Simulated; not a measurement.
# Cs3Sb: the cell at several levels of theory

An exercise on one series of results from a longer session: the logs are not shown, and one member is left open.

The runs shown are made with an electronic-structure code. PAW datasets, plane waves, zero pressure. The cell comes from a prototype generator: it can be a known phase or a hypothetical one. Spin polarisation is off.

## Starting point

Space group Fm-3m (No. 225), cubic; a = 9.012 Å in the conventional setting, 45.75 Å³ an atom. Cs has 4 Cs at 3.90 Å and 4 Sb at 3.90 Å; Cs has 8 Cs at 3.90 Å; Sb has 8 Cs at 3.90 Å.

As a file:

```xyz
4
Lattice="0.0000 4.5061 4.5061 4.5061 0.0000 4.5061 4.5061 4.5061 0.0000" Properties=species:S:1:pos:R:3 pbc="T T T"
Cs    2.2531    2.2531    2.2531
Cs    6.7592    6.7592    6.7592
Cs    4.5061    4.5061    4.5061
Sb    0.0000    0.0000    0.0000
```

Set-up of the first run:

Input file input.yaml:

```yaml
crystal:
  lattice:
    - [0.0, 4.506138022, 4.506138022]
    - [4.506138022, 0.0, 4.506138022]
    - [4.506138022, 4.506138022, 0.0]
  atoms:
    - { symbol: Cs, position: [0.25, 0.25, 0.25] }
    - { symbol: Cs, position: [0.75, 0.75, 0.75] }
    - { symbol: Cs, position: [0.5, 0.5, 0.5] }
    - { symbol: Sb, position: [0.0, 0.0, 0.0] }
kpoints:
  mp_grid: { grid: [4, 4, 4] }
hamiltonian:
  xc: pbe
scf:
  occupations: { method: fermi_dirac, width: 0.02 }
relax:
  f_tol: 0.005
  cell: {}
output:
  write_density: true
  write_potential: true
  elf: true
  volumetric_format: npy
```

Run with:

```sh
$ dft run input.yaml --threads 2 --pin off --max-ram 2211MiB --backend cpu --events-out ev --progress --plain --runs-dir out
```

Steps of the session up to this table: Relaxation with PBE; r2SCAN: cell and atoms; Relaxing with PBEsol; LDA: cell and atoms.

One table of the session follows, with a row left open; its other results are not shown here.

```
 level  a (Å)  volume (Å³/atom)
   PBE      ?                 ?
r2SCAN  9.215            48.900
PBEsol  9.035            46.097
   LDA  8.817            42.834
```

**Question.** Estimate the row for PBE.

**Answer.** a (Å): 9.334; volume (Å³/atom): 50.820. In the column «a (Å)» it is the highest.

LDA gives the smallest cell and PBE the largest; they differ by 18.6 % in volume, a mean of 5.9 % in length.

Wall times with 4 atoms in the input: PBE relaxation, 7.1 s; PBEsol relaxation, 7.7 s; LDA relaxation, 8.4 s; r2SCAN relaxation, 16 s. They ran on 2 threads of Arm Neoverse V1. This isn't a like-for-like benchmark. The hosts were shared, and the program was a development build.
